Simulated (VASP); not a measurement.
# Si49H20 in VASP: settings compared

Aim: see how the results for Si49H20 move with the level of theory and the settings. Levels: PBE+D3(BJ), optB86b-vdW, rev-vdW-DF2. Tasks: single point.

Program: VASP 6.6.1. These are calculated values, not measurements. Logs are shortened: lines on timing, memory, paths and dates and some standing lists are left out, and cuts for length are marked.

**1. Starting point**

The cell holds a slab with vacuum, 69 atoms: a = 10.862 Å, b = 10.862 Å, c = 23.428 Å, α = 90.00°, β = 90.00°, γ = 90.00°.

The cell was built by a generator and needn't be a form met in nature.

**2. Single point, PBE+D3(BJ)**

The input, INCAR:

```
PREC = Accurate
ENCUT = 400
EDIFF = 1E-7
ISMEAR = 0
SIGMA = 0.03
LREAL = Auto
LASPH = True
NELM = 60
ALGO = Fast
ISIF = 2
LWAVE = False
LCHARG = False
GGA = PE
IVDW = 12
NBANDS = 148
ISYM = 0
```

The input, KPOINTS:

```
Automatic mesh
0
Gamma
  1 1 1
```

The input, POSCAR:

```
Si49H20
1.0
    7.6805938572      7.6805938572      0.0000000000
   -7.6805938572      7.6805938572      0.0000000000
    0.0000000000      0.0000000000     23.4276500000
Si H
49 20
Direct
    0.6934000000      0.3021000000      0.4070000000
    0.8173000000      0.6797000000      0.4100000000
    0.0622000000      0.9423000000      0.4088000000
    0.3064000000      0.1940000000      0.4309000000
    0.9656000000      0.5372000000      0.4389000000
    0.2127000000      0.7879000000      0.4254000000
    0.4607000000      0.0322000000      0.4448000000
    0.5471000000      0.4494000000      0.4262000000
    0.8784000000      0.3888000000      0.3766000000
    0.8776000000      0.8713000000      0.3745000000
    0.1377000000      0.1264000000      0.3754000000
    0.3793000000      0.3652000000      0.3778000000
    0.1139000000      0.6257000000      0.3767000000
    0.3750000000      0.8900000000      0.3780000000
    0.6048000000      0.1176000000      0.3794000000
    0.6248000000      0.6167000000      0.3762000000
    0.0007000000      0.2514000000      0.3229000000
    0.0055000000      0.7482000000      0.3119000000
    0.2530000000      0.9980000000      0.3130000000
    0.4992000000      0.2496000000      0.3148000000
    0.2497000000      0.4982000000      0.3248000000
    0.4983000000      0.7533000000      0.3241000000
    0.7448000000      0.0025000000      0.3230000000
    0.7515000000      0.4998000000      0.3130000000
    0.8734000000      0.1261000000      0.2644000000
    0.8766000000      0.6254000000      0.2568000000
    0.1264000000      0.8771000000      0.2565000000
    0.3761000000      0.1250000000      0.2570000000
    0.1266000000      0.3747000000      0.2636000000
    0.3742000000      0.6254000000      0.2652000000
    0.6253000000      0.8736000000      0.2634000000
    0.6224000000      0.3755000000      0.2583000000
    0.7503000000      0.2496000000      0.2031000000
    0.7486000000      0.7515000000      0.2023000000
    0.9969000000      0.0031000000      0.2028000000
    0.2489000000      0.2514000000      0.2024000000
    0.0031000000      0.4976000000      0.2023000000
    0.2523000000      0.7479000000      0.2026000000
    0.5021000000      0.9972000000      0.2023000000
    0.4969000000      0.5028000000      0.2031000000
    0.8750000000      0.3750000000      0.1455000000
    0.8750000000      0.8750000000      0.1455000000
    0.1250000000      0.1250000000      0.1455000000
    0.3750000000      0.3750000000      0.1455000000
    0.1250000000      0.6250000000      0.1455000000
    0.3750000000      0.8750000000      0.1455000000
    0.6250000000      0.1250000000      0.1455000000
    0.6250000000      0.6250000000      0.1455000000
    0.2565000000      0.7408000000      0.5212000000
    0.9516000000      0.2984000000      0.1067000000
    0.7984000000      0.4516000000      0.1067000000
    0.9516000000      0.7984000000      0.1067000000
    0.7984000000      0.9516000000      0.1067000000
    0.2016000000      0.0484000000      0.1067000000
    0.0484000000      0.2016000000      0.1067000000
    0.4516000000      0.2984000000      0.1067000000
    0.2984000000      0.4516000000      0.1067000000
    0.2016000000      0.5484000000      0.1067000000
    0.0484000000      0.7016000000      0.1067000000
    0.4516000000      0.7984000000      0.1067000000
    0.2984000000      0.9516000000      0.1067000000
    0.7016000000      0.0484000000      0.1067000000
    0.5484000000      0.2016000000      0.1067000000
    0.7016000000      0.5484000000      0.1067000000
    0.5484000000      0.7016000000      0.1067000000
    0.3869000000      0.7764000000      0.5332000000
    0.1734000000      0.8044000000      0.5625000000
    0.2429000000      0.6045000000      0.5280000000
    0.2563000000      0.2364000000      0.4874000000
```

Potentials or basis: VASP PAW PBE potentials, release 64 (Si, H).

The run is started by

```bash
$ cat potpaw_PBE.64/Si/POTCAR potpaw_PBE.64/H/POTCAR > POTCAR
$ mpirun -np 8 vasp_gam > vasp.out
```

OUTCAR:

```text
PREC = Accurate
   ENCUT = 400
   EDIFF = 1E-7
   ISMEAR = 0
   LREAL = Auto
   LASPH = True
   NELM = 60
   ISIF = 2
   GGA = PE
   IVDW = 12
   ISYM = 0
 IVDW          = 12

 ion  position               nearest neighbor table
   1  0.693  0.302  0.407-   8 2.30  15 2.32   9 2.33  20 3.07  24 3.14
   2  0.817  0.680  0.410-   5 2.33  10 2.33  16 2.34  24 3.08
   3  0.062  0.942  0.409-  10 2.29  11 2.30   6 2.37  19 3.11
   4  0.306  0.194  0.431-  69 1.50  11 2.36  12 2.37   7 2.45
   5  0.966  0.537  0.439-   2 2.33   9 2.37  13 2.38
   6  0.213  0.788  0.425-  49 2.35  13 2.36  14 2.36   3 2.37
   7  0.461  0.032  0.445-  15 2.38  14 2.39   4 2.45
   8  0.547  0.449  0.426-   1 2.30  16 2.32  12 2.33
   9  0.878  0.389  0.377-   1 2.33  24 2.36  17 2.36   5 2.37
  10  0.878  0.871  0.374-   3 2.29   2 2.33  23 2.36  18 2.42
  11  0.138  0.126  0.375-   3 2.30  17 2.36   4 2.36  19 2.38
  12  0.379  0.365  0.378-   8 2.33  20 2.33  21 2.37   4 2.37
  13  0.114  0.626  0.377-  18 2.34   6 2.36  21 2.36   5 2.38
  14  0.375  0.890  0.378-  19 2.33   6 2.36  22 2.36   7 2.39
  15  0.605  0.118  0.379-   1 2.32  23 2.37   7 2.38  20 2.38
  16  0.625  0.617  0.376-   8 2.32   2 2.34  22 2.36  24 2.39
  17  0.001  0.251  0.323-  11 2.36   9 2.36  29 2.37  25 2.38
  18  0.005  0.748  0.312-  27 2.32  26 2.33  13 2.34  10 2.42
  19  0.253  0.998  0.313-  27 2.32  28 2.33  14 2.33  11 2.38   3 3.11
  20  0.499  0.250  0.315-  32 2.33  12 2.33  28 2.34  15 2.38   1 3.07
  21  0.250  0.498  0.325-  13 2.36  12 2.37  29 2.38  30 2.38
  22  0.498  0.753  0.324-  16 2.36  14 2.36  31 2.37  30 2.38
  23  0.745  0.002  0.323-  10 2.36  31 2.37  15 2.37  25 2.37
  24  0.752  0.500  0.313-  32 2.33  26 2.33   9 2.36  16 2.39   2 3.08   1 3.14
  25  0.873  0.126  0.264-  23 2.37  17 2.38  33 2.38  35 2.38
  26  0.877  0.625  0.257-  18 2.33  34 2.33  24 2.33  37 2.33
  27  0.126  0.877  0.257-  19 2.32  18 2.32  38 2.33  35 2.33
  28  0.376  0.125  0.257-  19 2.33  36 2.33  39 2.33  20 2.34
  29  0.127  0.375  0.264-  17 2.37  36 2.37  21 2.38  37 2.38
  30  0.374  0.625  0.265-  22 2.38  40 2.38  38 2.38  21 2.38
[... 37 lines left out ...]
  68  0.243  0.605  0.528-  49 1.50
  69  0.256  0.236  0.487-   4 1.50

IMPORTANT INFORMATION: All symmetrisations will be switched off!
NOSYMM: (Re-)initialisation of all symmetry stuff for point group C_1.

----------------------------------------------------------------------------------------

                                     Primitive cell

  volume of cell :    2764.0655

  direct lattice vectors                    reciprocal lattice vectors
     7.680593857  7.680593857  0.000000000     0.065099133  0.065099133  0.000000000
    -7.680593857  7.680593857  0.000000000    -0.065099133  0.065099133  0.000000000
     0.000000000  0.000000000 23.427650000     0.000000000  0.000000000  0.042684606

[... 206 lines left out ...]
   EMIN   =  10.00;   EMAX   =-10.00  energy-range for DOS
   EFERMI =   0.00;   METHOD = LEGACY
   ISMEAR =     0;   SIGMA  =   0.03  broadening in eV -4-tet -1-fermi 0-gaus
   EFERMI_NEDOS =   21; number of points for ismear=-14 and -15
   IALGO  =     68    algorithm
   IMIX   =      4    mixing-type and parameters
     AMIX     =   0.40;   BMIX     =  1.00
     AMIX_MAG =   1.60;   BMIX_MAG =  1.00
  volume/ion in A,a.u.               =      40.06       270.33
  Fermi-wavevector in a.u.,A,eV,Ry     =   0.699912  1.322641  6.665175  0.489877
  Thomas-Fermi vector in A             =   1.783921
   LORBIT       =      0    0 simple, 1 ext, 2 COOP (PROOUT), +10 PAW based schemes
   GGA     = PE    functional components
   LHFCALC =     F    Hartree Fock is set to
   AEXX    =    0.0000 exact exchange contribution
   IVDW    =    12    specifies the selected vdW correction
   LEPSILON=     F    determine dielectric tensor
   LRPA    =     F    only Hartree local field effects (RPA)
 non-spin polarized calculation
 RMM-DIIS sequential band-by-band and
 Gauss-broadening in eV      SIGMA  =   0.03
  energy-cutoff  :      400.00
  volume of cell :     2764.07
 maximum number of plane-waves:     25105
 NGX is ok and might be reduce to    70
   NGX = 35   NGY = 35   NGZ = 77

 number of electron     215.9999963 magnetization

 Free energy of the ion-electron system (eV)
  ---------------------------------------------------
  ext. energy  EPLUGINS =         0.00000000
  ---------------------------------------------------
  free energy    TOTEN  =      -320.08694496 eV

  energy without entropy =     -320.08694496  energy(sigma->0) =     -320.08694496

 E-fermi :  -0.8088     XC(G=0):  -4.2361

 val. band max:       -0.9851344876   @ k =   0.0000   0.0000   0.0000
 cond. band min:      -0.4794578066   @ k =   0.0000   0.0000   0.0000
 fundamental gap:      0.5056766810
 Fermi energy:        -0.8087512627

 k-point     1 :       0.0000    0.0000    0.0000
  band No.  band energies     occupation
      1     -12.6309      2.00000
      2     -11.8272      2.00000
      3     -11.7818      2.00000
      4     -11.6364      2.00000
      5     -11.3483      2.00000
      6     -11.3175      2.00000
[... 112 lines left out ...]
    119       1.0593      0.00000
    120       1.0806      0.00000
 [bands above 120 left out]

------------------------ aborting loop because EDIFF is reached ----------------------------------------

 Edisp (eV)  -12.85509

 E8    (eV) :    -5.3503

  FORCE on cell =-STRESS in cart. coord.  units (eV):
  Direction    XX          YY          ZZ          XY          YZ          ZX
  --------------------------------------------------------------------------------------
  -------------------------------------------------------------------------------------
  Total      17.19248     7.37512    -2.11422    -0.06004    -0.05167    -0.06284
  in kB       9.96554     4.27495    -1.22550    -0.03480    -0.02995    -0.03643
  external pressure =        4.34 kB  Pullay stress =        0.00 kB

 VOLUME and BASIS-vectors are now :
 -----------------------------------------------------------------------------
  energy-cutoff  :      400.00
  volume of cell :     2764.07
      direct lattice vectors                 reciprocal lattice vectors
     7.680593857  7.680593857  0.000000000     0.065099133  0.065099133  0.000000000
    -7.680593857  7.680593857  0.000000000    -0.065099133  0.065099133  0.000000000
     0.000000000  0.000000000 23.427650000     0.000000000  0.000000000  0.042684606

 POSITION                                       TOTAL-FORCE (eV/Angst)
 -----------------------------------------------------------------------------------
      3.00542      7.64603      9.53505         0.008325      0.011844      0.016840
      1.05685     11.49785      9.60534        -0.012742     -0.011208     -0.000040
     -6.75969      7.71516      9.57722         0.001988     -0.008047      0.016182
      0.86330      3.84337     10.09497         0.011447      0.011186     -0.032193
      3.29037     11.54240     10.28240         0.001610      0.003346      0.016044
     -4.41788      7.68520      9.96612         0.000679      0.008016      0.002034
[... 61 lines left out ...]
     -2.77730      6.50854     12.36980        -0.000568      0.000912     -0.000738
      0.15284      3.78423     11.41864        -0.007343     -0.002896      0.019083
 -----------------------------------------------------------------------------------
    total drift:                               -0.007946     -0.000583     -0.028907

  FREE ENERGIE OF THE ION-ELECTRON SYSTEM (eV)
  ---------------------------------------------------
  free  energy   TOTEN  =      -332.9420341051 eV

  energy  without entropy=     -332.9420341051  energy(sigma->0) =     -332.94203411
```

It took 70 s on 8 MPI ranks of Intel Xeon 6975P-C (Granite Rapids), shared host; peak memory 0.44 GiB.

What came out:

```yaml
Free_energy: -332.9420 eV
Largest_force: 0.348 eV/Å
Band_gap_on_the_k_mesh: 0.51 eV, direct
Dispersion_energy_per_atom: -0.186 eV
```

Forces in eV/Å, atoms in the order of the input:
```
Si   0.008  0.012  0.017
Si  -0.013 -0.011  0.000
Si   0.002 -0.008  0.016
Si   0.011  0.011 -0.032
Si   0.002  0.003  0.016
Si   0.001  0.008  0.002
Si  -0.011 -0.005 -0.009
Si   0.011  0.008 -0.030
Si  -0.004 -0.016 -0.003
Si   0.005 -0.008 -0.018
Si  -0.002  0.003 -0.020
Si  -0.020 -0.011  0.011
Si  -0.002  0.008 -0.011
Si  -0.003  0.001 -0.008
Si   0.011  0.025 -0.020
Si   0.009  0.011 -0.005
Si   0.014 -0.004  0.012
Si  -0.003  0.007  0.008
Si  -0.002 -0.001  0.012
Si   0.008 -0.007 -0.007
Si   0.011  0.000  0.007
Si   0.003  0.008  0.000
Si  -0.004 -0.008 -0.007
Si  -0.008 -0.011  0.016
Si  -0.001 -0.004  0.018
Si  -0.006 -0.002 -0.010
Si   0.001 -0.015  0.007
Si   0.003  0.002  0.011
Si  -0.009  0.001 -0.009
Si   0.004  0.002 -0.008
Si  -0.004  0.002  0.030
Si  -0.014 -0.004  0.010
Si   0.004  0.003 -0.022
Si   0.017  0.003 -0.013
Si   0.002  0.005 -0.008
Si   0.002  0.003 -0.015
Si  -0.001 -0.004 -0.007
Si  -0.004 -0.009  0.006
Si  -0.007  0.002 -0.020
Si  -0.001 -0.003  0.005
Si   0.228 -0.016 -0.013
Si  -0.270  0.010 -0.070
Si  -0.294  0.010 -0.049
Si  -0.269  0.036 -0.063
Si   0.288  0.048 -0.115
Si   0.319 -0.032 -0.134
Si   0.244  0.002 -0.030
Si  -0.245 -0.058 -0.025
Si   0.018  0.003 -0.013
H   -0.265 -0.027  0.004
H    0.251  0.012  0.073
H   -0.247  0.024  0.084
H    0.259  0.001 -0.001
H   -0.250 -0.031  0.083
H    0.270  0.010 -0.008
H   -0.251  0.026  0.072
H    0.294 -0.014 -0.005
H   -0.295  0.025 -0.011
H    0.253 -0.002  0.071
H   -0.290 -0.014 -0.022
H    0.254 -0.003  0.073
H   -0.261  0.025 -0.009
H    0.251 -0.011  0.073
H   -0.248 -0.022  0.078
H    0.279  0.016  0.008
H   -0.008 -0.007  0.006
H   -0.014 -0.006  0.003
H   -0.001  0.001 -0.001
H   -0.007 -0.003  0.019
```

A hybrid or GW would open this gap; PBE tends to underestimate it.

**3. Single point, optB86b-vdW**

Changes to INCAR since step 2:

```diff
@@ -12,4 +12,7 @@
 LCHARG = False
-GGA = PE
-IVDW = 12
+GGA = MK
+LUSE_VDW = True
+AGGAC = 0.0
+PARAM1 = 0.1234
+PARAM2 = 1.0
 NBANDS = 148
```

KPOINTS is that of step 2.

POSCAR is that of step 2.

Potentials or basis: VASP PAW PBE potentials, release 64 (Si, H).

The run is started by

```bash
$ cat potpaw_PBE.64/Si/POTCAR potpaw_PBE.64/H/POTCAR > POTCAR
$ mpirun -np 8 vasp_gam > vasp.out
```

Wall time 4.7 min (8 MPI ranks of Intel Xeon 6975P-C (Granite Rapids), shared host); peak memory 0.84 GiB.

It converged, with:

```yaml
Free_energy: -261.0026 eV
Largest_force: 0.377 eV/Å
Band_gap_on_the_k_mesh: 0.50 eV, direct
```

Forces in eV/Å, atoms in the order of the input:
```
Si  -0.038  0.003 -0.015
Si   0.048 -0.025 -0.049
Si   0.047  0.000  0.026
Si   0.008  0.011  0.004
Si  -0.017 -0.010  0.116
Si  -0.036  0.009  0.035
Si   0.028  0.009  0.109
Si   0.026  0.007  0.082
Si  -0.021 -0.046  0.056
Si   0.010 -0.027  0.053
Si  -0.018 -0.026  0.026
Si  -0.037 -0.003  0.058
Si  -0.004  0.004  0.035
Si   0.014 -0.007  0.025
Si   0.023  0.065  0.019
Si   0.013  0.050  0.058
Si   0.015 -0.011  0.021
Si  -0.048 -0.005  0.085
Si  -0.029 -0.032  0.053
Si   0.044  0.035  0.048
Si   0.014  0.001  0.012
Si   0.004  0.010  0.007
Si  -0.007 -0.003  0.006
Si  -0.012  0.011  0.116
Si  -0.003 -0.003  0.013
Si  -0.014 -0.007 -0.034
Si   0.000 -0.013 -0.012
Si  -0.001  0.007 -0.017
Si  -0.006  0.004 -0.019
Si   0.001  0.000 -0.013
Si  -0.002  0.000  0.020
Si  -0.008 -0.004 -0.009
Si   0.014  0.003 -0.045
Si   0.009  0.004 -0.038
Si  -0.010  0.004 -0.030
Si  -0.005  0.002 -0.039
Si   0.009 -0.004 -0.029
Si   0.007 -0.010 -0.017
Si   0.002  0.002 -0.040
Si  -0.012 -0.002 -0.018
Si   0.231 -0.017 -0.070
Si  -0.274  0.010 -0.127
Si  -0.300  0.011 -0.106
Si  -0.273  0.035 -0.119
Si   0.292  0.049 -0.172
Si   0.324 -0.032 -0.192
Si   0.248  0.003 -0.087
Si  -0.248 -0.058 -0.081
Si   0.027  0.007  0.021
H   -0.310 -0.028 -0.021
H    0.294  0.012  0.047
H   -0.290  0.025  0.059
H    0.304  0.001 -0.027
H   -0.292 -0.032  0.057
H    0.315  0.009 -0.034
H   -0.293  0.027  0.047
H    0.338 -0.013 -0.030
H   -0.339  0.025 -0.036
H    0.295 -0.002  0.046
H   -0.335 -0.015 -0.048
H    0.296 -0.003  0.048
H   -0.306  0.026 -0.035
H    0.294 -0.011  0.048
H   -0.291 -0.022  0.053
H    0.324  0.016 -0.017
H    0.014  0.014  0.013
H   -0.039 -0.010  0.021
H    0.028 -0.026  0.002
H   -0.042 -0.005  0.079
```

Levels at points of the mesh, in eV from the valence-band top:
```tsv
k point	band 106	band 107	band 108	band 109	band 110	band 111
(0.00, 0.00, 0.00)	-0.41	-0.14	0.00	0.50	0.58	1.08
```

Caveat: the PAW data sets were made with another functional, which shifts forces and pressure a little.

**4. Single point, rev-vdW-DF2**

Changes to INCAR since step 3:

```diff
@@ -16,3 +16,4 @@
 PARAM1 = 0.1234
-PARAM2 = 1.0
+PARAM2 = 0.711357
+ZAB_VDW = -1.8867
 NBANDS = 148
```

KPOINTS is that of step 3.

POSCAR is that of step 3.

The run is started by

```bash
$ cat potpaw_PBE.64/Si/POTCAR potpaw_PBE.64/H/POTCAR > POTCAR
$ mpirun -np 8 vasp_gam > vasp.out
```

Run time: 4.3 min. Hardware: 8 MPI ranks of Intel Xeon 6975P-C (Granite Rapids), shared host; peak memory 0.85 GiB.

The run converged. Its results:

```yaml
Free_energy: -266.8583 eV
Largest_force: 0.389 eV/Å
Band_gap_on_the_k_mesh: 0.50 eV, direct
```

Forces on the atoms (eV/Å):
```
Si  -0.029  0.003 -0.005
Si   0.039 -0.023 -0.040
Si   0.037  0.001  0.034
Si  -0.008  0.011  0.020
Si  -0.018 -0.008  0.113
Si  -0.035  0.009  0.035
Si   0.033  0.006  0.111
Si   0.023  0.005  0.078
Si  -0.018 -0.053  0.056
Si   0.012 -0.026  0.055
Si  -0.016 -0.032  0.027
Si  -0.038 -0.002  0.061
Si   0.000  0.010  0.036
Si   0.017 -0.012  0.024
Si   0.025  0.072  0.020
Si   0.012  0.053  0.061
Si   0.015 -0.011  0.022
Si  -0.046 -0.006  0.075
Si  -0.027 -0.030  0.046
Si   0.044  0.031  0.038
Si   0.014  0.001  0.013
Si   0.003  0.010  0.008
Si  -0.006 -0.003  0.006
Si  -0.011  0.012  0.105
Si  -0.004 -0.003  0.015
Si  -0.014 -0.007 -0.032
Si   0.001 -0.013 -0.009
Si  -0.002  0.006 -0.014
Si  -0.005  0.003 -0.018
Si   0.001  0.001 -0.011
Si  -0.001  0.000  0.021
Si  -0.009 -0.004 -0.007
Si   0.012  0.003 -0.044
Si   0.011  0.004 -0.037
Si  -0.008  0.004 -0.029
Si  -0.003  0.003 -0.038
Si   0.007 -0.004 -0.028
Si   0.005 -0.009 -0.016
Si  -0.001  0.002 -0.039
Si  -0.010 -0.002 -0.017
Si   0.231 -0.017 -0.091
Si  -0.275  0.009 -0.148
Si  -0.301  0.011 -0.127
Si  -0.273  0.034 -0.140
Si   0.292  0.048 -0.193
Si   0.324 -0.032 -0.212
Si   0.249  0.003 -0.108
Si  -0.249 -0.058 -0.102
Si   0.030  0.008  0.037
H   -0.316 -0.028 -0.013
H    0.301  0.012  0.055
H   -0.297  0.025  0.067
H    0.311  0.001 -0.018
H   -0.299 -0.032  0.065
H    0.321  0.009 -0.026
H   -0.300  0.027  0.055
H    0.345 -0.013 -0.022
H   -0.346  0.026 -0.028
H    0.302 -0.002  0.054
H   -0.342 -0.015 -0.039
H    0.302 -0.003  0.056
H   -0.313  0.026 -0.026
H    0.300 -0.011  0.056
H   -0.298 -0.022  0.061
H    0.330  0.016 -0.009
H    0.007  0.006  0.012
H   -0.028 -0.009  0.016
H    0.021 -0.019  0.002
H   -0.034 -0.003  0.068
```

Levels at points of the mesh, in eV from the valence-band top:
| k point | band 104 | band 105 | band 106 | band 107 | band 108 | band 109 | band 110 | band 111 | band 112 | band 113 |
| --- | --- | --- | --- | --- | --- | --- | --- | --- | --- | --- |
| (0.00, 0.00, 0.00) | -0.66 | -0.45 | -0.41 | -0.14 | 0.00 | 0.50 | 0.58 | 1.07 | 1.12 | 1.14 |

Caveat: the PAW data sets were made with another functional, which shifts forces and pressure a little.

**5. Overview**

```csv
level,gap on the mesh (eV),largest force (eV/Å)
PBE+D3(BJ),0.51,0.35
optB86b-vdW,0.50,0.38
rev-vdW-DF2,0.50,0.39
```

Alike in all rows: task single point; potentials or basis VASP PAW PBE potentials, release 64 (Si, H); no spin polarisation; cell as given; k mesh 1 × 1 × 1; cutoff (eV) 400; smearing gaussian 0.03 eV.

On the cell as given the gap runs from 0.50 eV (rev-vdW-DF2) to 0.51 eV (PBE+D3(BJ)).

Caveats: the PAW data sets were made with another functional, which shifts forces and pressure a little (some runs).

Total energies depend on the potentials used, so only differences within one code and one set of settings carry meaning.
